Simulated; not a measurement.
Calculated O-17 NMR of the central transition for Nb₂O₅ under strain

Cell: an entry of the Crystallography Open Database (COD), relaxed with PBE at fixed cell and then changed (z compressed by 1 %, ions relaxed).

```cif
data_structure
_symmetry_space_group_name_H-M 'P 1'
_symmetry_Int_Tables_number 1
_cell_length_a 6.8167
_cell_length_b 6.8167
_cell_length_c 5.5082
_cell_angle_alpha 104.166
_cell_angle_beta 104.166
_cell_angle_gamma 41.948
_cell_volume 165.11
loop_
_atom_site_label
_atom_site_type_symbol
_atom_site_fract_x
_atom_site_fract_y
_atom_site_fract_z
_atom_site_occupancy
Nb1 Nb 0.37967 0.89883 0.74721 1
Nb2 Nb 0.10117 0.62033 0.75279 1
Nb3 Nb 0.62033 0.10117 0.25279 1
Nb4 Nb 0.89883 0.37967 0.24721 1
O5 O 0.45064 0.33472 0.53765 1
O6 O 0.66528 0.54936 0.96235 1
O7 O 0.54936 0.66528 0.46235 1
O8 O 0.33472 0.45064 0.03765 1
O9 O 0.72023 0.86815 0.87123 1
O10 O 0.13185 0.27977 0.62877 1
O11 O 0.27977 0.13185 0.12877 1
O12 O 0.86815 0.72023 0.37123 1
O13 O 0.09509 0.90491 0.75000 1
O14 O 0.90491 0.09509 0.25000 1
```

Atoms are numbered from 1 in the order listed; like atoms form one site, named after its first atom.

Level of theory: DFT, PBE, plane waves and PAW, scalar-relativistic, 420 eV cutoff, Γ-centred 5×5×5 k-points, Fermi–Dirac smearing 0.02 eV.

O-17 has I = 5/2 and Q = -25.58 mb (Pyykkö 2018); at 28.2 T its Larmor frequency is ν₀ = 162.8 MHz. Only the quadrupole interaction is simulated: positions count from each site's isotropic chemical shift, and J coupling is left out, as are shift anisotropy and dipolar coupling, which fast spinning averages.

Task: Give C_Q, η, the quadrupolar product P_Q = |C_Q|(1 + η²/3)^½, the second-order isotropic shift and the breadth of the pattern (fast magic-angle spinning) for each O site.

Result: 

```tsv
site	first shell	C_Q (MHz)	η	P_Q (MHz)	δ_QIS (ppm)	breadth (kHz)
O5	2 Nb at 1.81–2.06 Å, angle 151°	-0.759	0.52	0.792	-0.142	0.0537
O9	3 Nb at 1.95–2.20 Å	2.06	0.31	2.09	-0.990	0.370
O13	2 Nb at 1.91 Å, angle 136°	1.31	0.90	1.47	-0.490	0.178
```

δ_QIS = −(ν_Q²/30ν₀²)[I(I+1) − 3/4](1 + η²/3) × 10⁶ ppm with ν_Q = 3|C_Q|/[2I(2I−1)]; it falls as 1/B₀² in ppm, and the breadth as 1/B₀ in kHz.

Without spin–orbit coupling (the program notes it for Nb) the gradients can shift by some per cent, and by up to a factor of two, as the program warns. At this changed cell the PBE pressure is 6 GPa.

The relaxation (6 steps) took 23 s of wall time (78 s of CPU time) and 0.89 GiB at its peak, on 4 threads of Intel Xeon Platinum 8488C (Sapphire Rapids) (x86_64; 16 cores open to the job, memory cap 8.0 GiB, no GPU), a shared host with a load of 0.3 a core.
